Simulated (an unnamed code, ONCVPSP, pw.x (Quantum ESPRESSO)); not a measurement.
# Equation-of-state test of one ONCV potential (Si (Z = 14))

silicon (Si), optimised norm-conserving Vanderbilt (ONCV), made with ONCVPSP 4.0.1.1 (patched build) (PBE, scalar-relativistic). Core [Ne], reference 3s1 3p3. Waves: 3s: rc 1.62 bohr, ncon 4, nbas 8, qcut 4.5 1/bohr, 2 projectors, debl 0.7 Ha; 3p: rc 2.36 bohr, ncon 4, nbas 7, qcut 3.9 1/bohr, 3 projectors, debl 3 Ha; d scattering state at 0.17 Ha: rc 2.04 bohr, ncon 5, nbas 8, qcut 4.4 1/bohr, 2 projectors, debl 2.4 Ha. Local part: polynomial inside 1.56 bohr (lpopt 5, dvloc0 1 Ha). Core correction: Teter function, fcfact 3.75, rcfact 1.2.

Crystal test: diamond Si in pw.x 7.5, no spin, 8³ k-points, Fermi–Dirac smearing 0.01 Ry, cutoffs 50/200 Ry. The reference is all-electron LAPW (unnamed code) with the same functional, mesh and smearing; V0 and B0 come from Birch–Murnaghan fits to the pressures at five volumes. Errors are pseudo minus all-electron; Δ is the rms difference of the E(V) curves that follow from these fits, minima aligned, over ±6 % about the mean V0. Mesh and smearing are coarse, so the numbers serve the comparison and aren't converged zero-temperature values; the lattice is a test structure that the element need not adopt.

All-electron: a0 = 5.469 Å (V0 = 20.45 Å³/atom), B0 = 88.5 GPa.

Q: How far does the potential miss the all-electron equation of state?

A: mean pressure error (GPa): +0.14; a0 (Å): 5.472; a0 error (%): +0.05; B0 error (%): -0.8; Δ (meV/atom): 0.6. The largest radius (2.36 bohr) exceeds half the bond length (2.24 bohr), so the spheres overlap, which is one possible source of error among others.

```csv
V (Å³/atom),P all-electron (GPa),P pseudo (GPa)
19.440,5.01,5.14
19.951,2.31,2.45
20.463,-0.05,0.09
20.975,-2.12,-1.97
21.486,-3.93,-3.78
```

Q: At the middle volume, how do free energy and pressure move when the wave cutoff is lowered (ecutrho kept at four times it)?

A:

```csv
cutoff (Ry),shift of F (meV/atom),shift of P (GPa)
22,+4.9,-0.06
30,+3.2,+0.03
40,+1.3,-0.01
```

The run at the middle volume (29 k-points, 7 iterations) took about 14 s on one core of a shared host (Neoverse-N1, 64 threads, 124 GiB, load 50).
